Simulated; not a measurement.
CdSiN2, ordered on the wurtzite lattice (P3m1) with 4 atoms a cell, relaxed with r2SCAN: the symmetry is P3m1 (No. 156, trigonal); conventional cell a = 3.117 Å, c = 5.745 Å, 12.09 Å³ an atom. Cd is surrounded by 4 N at 2.15–2.29 Å; Si is surrounded by 4 N at 1.62–1.91 Å; N is surrounded by 3 Si at 1.91 Å and 1 Cd at 2.29 Å; N is surrounded by 1 Si at 1.62 Å and 3 Cd at 2.15 Å. It was then strained (uniaxial along z, other directions held), atoms relaxed again within the symmetry left. Unstrained, HSE06 gives 0.640 eV (Γ, 6×6×4 mesh), and the band edges keep their places in every row. Stress is positive in compression. No spin polarisation. The prototype was imposed, so other structures may be more stable.

Axes as in this cell:
```
CELL_PARAMETERS angstrom
3.11732 0.00000 0.00000
-1.55866 2.69968 0.00000
0.00000 0.00000 5.74459
ATOMIC_POSITIONS crystal
Cd 0.33333 0.66667 0.01073
Si 0.66667 0.33333 0.52360
N 0.33333 0.66667 0.40993
N 0.66667 0.33333 0.80574
```

```
strain (%)        ε  ΔE_g, HSE06 (eV)  Δσ_zz, r2SCAN (GPa)
     -3.13  -0.0313            +0.288               +13.87
     +1.22  +0.0122            -0.136                -4.62
      +1.5  +0.0150            -0.168                -5.60
```

**Fit ΔE_g = a x + b x² to these rows by least squares, with x = ε.** The normal equations take Σx² = 1.354e-03, Σx³ = -2.547e-05, Σx⁴ = 1.033e-06, ΣxΔE = -1.319e-02 and Σx²ΔE = 2.241e-04, and give a = -10.57 eV, b = -43.7 eV; the largest residual is 0.001 eV.

**Fit the change of σ_zz in the same way.** Δσ_zz = -396.2 x + (1498) x² GPa. The slope, 396 GPa, is C₃₃ in these axes.

**Predict the withheld row at -1.0 % (x = -0.0100).** ΔE_g ≈ -10.57 × (-0.0100) + (-43.7) × (-0.0100)² = +0.101 eV, and Δσ_zz ≈ +4.11 GPa. The runs give +0.101 eV and +4.11 GPa, off by 0.000 eV and 0.00 GPa.

Spin-orbit coupling is left out.

Where an edge lies off the special points, it is a point of the mesh or the k point where a search put PBE's edge or least direct gap, reused for the other functionals, whose own edges may lie a little apart.

The meshes of the hybrids are coarse, so their gaps aren't converged to the digits shown.

Wall time of the runs with 4 atoms in the input: r2SCAN single point (5 runs), 5.2 to 14 s each; HSE06 single point (5 runs), 43 s to 3.3 min each. They ran on 2 to 4 threads of Intel Xeon at 2.5 GHz (Skylake/Cascade Lake), where recorded. Launch command of the longest: `dft run input.yaml --threads 4 --pin off --max-ram 4608MiB --backend cpu --events-out ev --progress --plain --runs-dir out`. Each time covers all that its run computed. Some hosts were shared, and the program was a development build.
